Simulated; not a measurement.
B4Sb3As as one 8-atom ordering (P-43m) on the zincblende lattice, relaxed with r2SCAN: space group P-43m (No. 215), cubic; a = 5.136 Å in the conventional setting, 16.94 Å³ an atom. As has 4 B at 2.13 Å; B has 1 As at 2.13 Å and 3 Sb at 2.26 Å; Sb has 4 B at 2.26 Å. The primitive cell holds 8 atoms in 135.51 Å³. Note: simulated data, non-magnetic, for a generated structure that need not be the stable one.

Computed values: Without spin-orbit coupling PBE's valence top is a threefold level at Γ and the gap is 0.810 eV; with it the level splits into four states above two, Δ₀ = 0.333 eV apart. HSE06 (4×4×4) gives a least gap of 1.33 eV, with the direct gap within 0.05 eV of it. r2SCAN's ε∞ is 10.67.

**Question.** What is the density?

**Answer.** The cell holds 1 As, 4 B, 3 Sb: M = 1×74.922 + 4×10.810 + 3×121.760 = 483.44 u in V = 135.51 Å³. ρ = 1.66054 × M/V = 1.66054 × 483.44/135.51 = 5.924 g/cm³, for the static r2SCAN lattice.

**Question.** If the centre of gravity stays and the conduction band doesn't move, what gap follows with spin-orbit coupling?

**Answer.** The fourfold level rises by Δ₀/3 = 0.111 eV and the twofold one falls by 2Δ₀/3, so E_g ≈ 0.810 − 0.111 = 0.699 eV. The PBE+SOC run gives 0.721 eV, +0.022 eV from the estimate.

**Question.** At what wavelength does absorption set in by HSE06, excitons left aside?

**Answer.** λ = 1239.84 eV nm/E: 932 nm for the least gap. That lies in the infrared.

**Question.** What refractive index and reflectivity at normal incidence follow, below the gap and above the phonons?

**Answer.** n = √10.67 = 3.266; R = ((n − 1)/(n + 1))² = (2.266/4.266)² = 28.2 % a face.

Only the levels marked +SOC include spin-orbit coupling.

The meshes of the hybrids are coarse, so their gaps aren't converged to the digits shown.

Run times: 6 timed runs behind this (inputs of 8 atoms) took 2.3 to 39 s of wall time each (median 6.8 s), on 4 threads of AMD EPYC 9R45 (Zen 5). Of these: PBE band structure, 2.3 s; r2SCAN relaxation, 4.4 s; PBE relaxation, 4.7 s; HSE06 single point, 39 s. Launch command: `dft run input.yaml --threads 4 --pin off --max-ram 6451MiB --backend cpu --events-out ev --progress --plain --runs-dir out`. The times give a sense of scale, and aren't a controlled comparison. The hosts were shared, and the program was a development build.
